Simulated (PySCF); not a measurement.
The system is C2O2H4, in a box.

```
C O H
1.0
    12.00000    0.00000    0.00000
     0.00000   13.00000    0.00000
     0.00000    0.00000   11.00000
C O H
2 2 4
Cartesian
  5.7181 7.7543 5.6781
  6.0251 6.3498 6.0893
  7.1059 5.9234 6.3893
  4.9201 5.5803 6.0888
  5.2792 7.7587 4.6787
  4.9808 8.1853 6.3581
  6.6296 8.3457 5.6899
  5.2019 4.6963 6.3631
```

Base run:

```yaml
Program: PySCF 2.14.0
Functional: LDA
Potentials_or_basis: def2-svp (all-electron)
k_mesh: 1 × 1 × 1
Occupations: fixed
Spin: no spin polarisation
```

Its results: gap between the frontier levels 5.48 eV.

**Question.** The run is repeated on the same cell with these changes: functional from LDA to OLYP; dispersion from none to D4. What comes out?

**Answer.** Gap between the frontier levels 5.59 eV.

Several settings changed at once, so the effect can't be laid on one alone.

Caveats: this is a molecule in a periodic box at the Γ point, so its band gap is the HOMO-LUMO gap; the basis of atomic orbitals isn't converged, which shifts pressures, moduli and gaps.

Cost: of two timed runs behind this (inputs of 8 atoms), the shorter took 11 s of wall time and the longer 15 s, on 2 threads of Intel Xeon at 2.7 GHz. The hosts were shared with other jobs.
